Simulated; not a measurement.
# Structures of Si₃B: which is lowest?

Plane-wave DFT with scalar-relativistic PAW potentials, cutoff 420 eV, Γ-centred meshes chosen by cell and gap, Gaussian smearing with energies taken to zero width. Every cell was relaxed (cell and atoms) in a run of its own, within the symmetry of its start. Functional: PBE.

Relaxed structures (starts from databases or built by putting these elements on another compound's sites):
A. I4/mmm, 4 atoms in the computed cell, a = 3.330 Å, c = 9.298 Å; sites (symmetry × multiplicity) Si -4m2 × 4 + 4/mmm × 2, B 4/mmm × 2; start: built
B. P6_3/mmc, 8 atoms in the computed cell, a = 3.480 Å, c = 11.341 Å; sites (symmetry × multiplicity) Si -6m2 × 2 + 3m. × 4, B -6m2 × 2; start: built
C. P1, 8 atoms in the computed cell, a = 3.645 Å, b = 5.607 Å, c = 5.864 Å, α = 80.1°, β = 86.7°, γ = 84.6°; sites (symmetry × multiplicity) Si 1 × 1 + 1 × 1 + 1 × 1 + 1 × 1 + 1 × 1 + 1 × 1, B 1 × 1 + 1 × 1; start: built
D. Pm-3m, 4 atoms in the computed cell, a = 3.660 Å; sites (symmetry × multiplicity) Si 4/mm.m × 3, B m-3m × 1; start: built

Question: Rank them by energy. Could pressure change the order?

Answer:
| structure | group | E − E(lowest) (meV/atom) | V (Å³/atom) | gap on mesh (eV) |
| --- | --- | --- | --- | --- |
| C | P1 | 0.0 | 14.68 | 0.00 |
| B | P6_3/mmc | 278 | 14.87 | 0.00 |
| A | I4/mmm | 549 | 12.89 | 0.00 |
| D | Pm-3m | 598 | 12.26 | 0.00 |

C is lowest, 278 meV/atom under B. D is denser by 2.42 Å³/atom, so pressure favours it: ΔE/ΔV, with ΔE in eV and 1 eV/Å³ = 160.2 GPa, gives about 40 GPa for equal enthalpy if both cells were rigid; at such pressures compression changes ΔV much, so this is a scale only. Other structures may lie lower than all of these, and vibrations aren't counted.

Run times: 5 timed runs behind this (PBE cell relaxation; inputs of 4 to 8 atoms) took 7.3 s to 6.3 min of wall time each (median 48 s), on one thread of various Arm Neoverse and Intel Xeon processors. Launch command: `dft run input.yaml --threads 1 --pin off --max-ram 2560MiB --backend cpu --events-out ev --progress --plain --runs-dir out`. The hosts were shared, and the program was a development build.
